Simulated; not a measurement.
Theory: DFT PBE, scalar-relativistic, plane waves, PAW. Cutoff 420 eV, Γ-centred meshes of about 0.25 Å⁻¹ or finer for metals and 0.3 Å⁻¹ for insulators (2π included), Gaussian smearing. No spin polarisation.

These relaxed cells of Zr7Ge both derive from the bcc lattice, more or less distorted, and differ in how Zr and Ge are arranged on its sites.

Cell 1.

```
CELL_PARAMETERS angstrom
7.18611 0.00000 0.00000
0.00000 3.63260 0.00000
-0.47617 0.00000 13.50058
ATOMIC_POSITIONS crystal
Zr 0.99452 0.50000 0.89104
Zr 0.49097 0.50000 0.89958
Zr 0.00548 0.50000 0.10896
Zr 0.50903 0.50000 0.10042
Zr 0.25756 0.00000 0.75840
Zr 0.71111 0.00000 0.76717
Zr 0.74244 0.00000 0.24160
Zr 0.28889 0.00000 0.23283
Zr 0.03324 0.50000 0.35473
Zr 0.48385 0.50000 0.38312
Zr 0.96676 0.50000 0.64527
Zr 0.51615 0.50000 0.61688
Zr 0.22424 0.00000 0.51662
Zr 0.77576 0.00000 0.48338
Ge 0.24545 0.00000 0.00153
Ge 0.75455 0.00000 0.99847
```

Cell 2.

```
CELL_PARAMETERS angstrom
-3.52028 3.52028 3.52028
3.52028 -3.52028 3.52028
3.52028 3.52028 -3.52028
ATOMIC_POSITIONS crystal
Zr 0.00000 0.50000 0.50000
Zr 0.50000 0.50000 0.00000
Zr 0.50000 0.00000 0.50000
Zr 0.00000 0.00000 0.50000
Zr 0.00000 0.50000 0.00000
Zr 0.50000 0.00000 0.00000
Zr 0.50000 0.50000 0.50000
Ge 0.00000 0.00000 0.00000
```

Question: Which of the two orders is favoured, and by what margin per atom?

Answer: Cell 1 (P2/m) is lower; cell 2 (Im-3m) lies 100 meV/atom higher. Cell 1, 22.0 Å³/atom, no gap on its mesh: Zr on its first site is surrounded by 4 Ge at 2.92–2.93 Å, 1 Zr at 2.94 Å, 5 Zr at 3.16–3.32 Å and 4 Zr at 3.57–3.63 Å; Zr on its second site has 1 Zr at 2.71 Å, 4 Ge at 2.91 Å, 4 Zr at 3.03–3.09 Å, 4 Zr at 3.57–3.63 Å and 1 Zr at 3.83 Å; Zr on its third site is surrounded by 10 Zr at 3.09–3.27 Å, 1 Ge at 3.29 Å, 2 Zr at 3.63 Å and 1 Zr at 3.93 Å; around Ge lie 8 Zr at 2.91–2.93 Å, 2 Zr at 3.13–3.29 Å and 4 Ge at 3.53–3.66 Å; 4 more sites not described. Cell 2, 21.8 Å³/atom, no gap on its mesh: Zr on a site of symmetry 4/mmm has 8 Zr at 3.05 Å, 2 Ge at 3.52 Å and 4 Zr at 3.52 Å; Zr on a site of symmetry -3m is surrounded by 2 Ge at 3.05 Å, 6 Zr at 3.05 Å and 6 Zr at 3.52 Å; around Ge lie 8 Zr at 3.05 Å and 6 Zr at 3.52 Å.

A magnetic state wasn't ruled out in cells without spin, among them Im-3m. Trial moments fell under 0.15 μB along the way in Im-3m; another start might hold them. Cells relaxed within their symmetry can be saddle points. Other orderings may lie lower.

Wall-clock times, where recorded: PBE single point (8 atoms), 29 s on one thread; PBE cell relaxation (2 runs, 8 to 16 atoms), 45 s to 3.5 min each on 1 to 4 threads. They ran on Arm Neoverse V1. Launch command of the longest: `dft run input.yaml --threads 4 --pin off --max-ram 10240MiB --backend cpu --events-out ev --progress --plain --runs-dir out`. This isn't a like-for-like benchmark. The hosts were shared, and the program was a development build.
